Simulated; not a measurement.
Computed with an electronic-structure code, DFT PBE, scalar-relativistic, plane waves, PAW. All cells share a 420 eV cutoff and Γ-centred k meshes spaced about 0.3 Å⁻¹ or finer (0.25 for metals, 2π included). No spin polarisation in the final relaxations.

Temperature and zero-point effects are left out. All come from trial cells, and lower structures may exist.

**Question.** These unrelaxed guesses for Be₂Cd₄Te are each relaxed within their symmetry. Order them by the energy at which they end, lowest first.
A.

```
CELL_PARAMETERS angstrom
-3.07013 3.07013 4.21887
3.07013 -3.07013 4.21887
3.07013 3.07013 -4.21887
ATOMIC_POSITIONS crystal
Be 0.71842 0.71842 0.00000
Be 0.28158 0.28158 0.00000
Cd 0.00000 0.72062 0.72062
Cd 0.00000 0.27938 0.27938
Cd 0.72062 0.00000 0.72062
Cd 0.27938 0.00000 0.27938
Te 0.50000 0.50000 0.00000
```

B.

```
CELL_PARAMETERS angstrom
4.21356 0.00000 0.00000
-2.10678 3.64905 0.00000
0.00000 0.00000 9.22603
ATOMIC_POSITIONS crystal
Be 0.66667 0.33333 0.58442
Be 0.66667 0.33333 0.41558
Cd 0.00000 0.00000 0.21895
Cd 0.00000 0.00000 0.78105
Cd 0.66667 0.33333 0.87683
Cd 0.66667 0.33333 0.12317
Te 0.00000 0.00000 0.00000
```

C.

```
CELL_PARAMETERS angstrom
-2.15000 2.15000 7.46000
2.15000 -2.15000 7.46000
2.15000 2.15000 -7.46000
ATOMIC_POSITIONS crystal
Be 0.75500 0.75500 0.00000
Be 0.24500 0.24500 0.00000
Cd 0.37000 0.87000 0.50000
Cd 0.87000 0.37000 0.50000
Cd 0.63000 0.13000 0.50000
Cd 0.13000 0.63000 0.50000
Te 0.00000 0.00000 0.00000
```

D.

```
CELL_PARAMETERS angstrom
-2.67720 2.67720 6.19004
2.67720 -2.67720 6.19004
2.67720 2.67720 -6.19004
ATOMIC_POSITIONS crystal
Be 0.15341 0.15341 0.00000
Be 0.84659 0.84659 0.00000
Cd 0.12442 0.62442 0.50000
Cd 0.37558 0.87558 0.50000
Cd 0.87558 0.37558 0.50000
Cd 0.62442 0.12442 0.50000
Te 0.00000 0.00000 0.00000
```

**Answer.** C (ends in I4/mmm, 0 meV/atom), A (ends in I4/mmm, 58 meV/atom), B (ends in P-6m2, 68 meV/atom), D (ends in I4/mmm, 92 meV/atom). Even the lowest end lies +0.24 eV/atom against the elements.

The k mesh leaves some 4 meV/atom of noise in the energy of each metallic cell. Spin–orbit coupling, which can matter for Te, is left out. Cells relaxed within their symmetry can be saddle points. Some candidate types were left out of the draw beforehand, so a known form may be missing.

Timing: 8 of the runs behind this (PBE cell relaxation; inputs of 7 atoms) took 49 s to 4.3 min of wall time each (median 3 min), on one thread of Intel Xeon at 2.7 GHz. Launch command: `dft run input.yaml --threads 1 --pin off --max-ram 2560MiB --backend cpu --events-out ev --progress --plain --runs-dir out`. The hosts were shared, and the program was a development build.
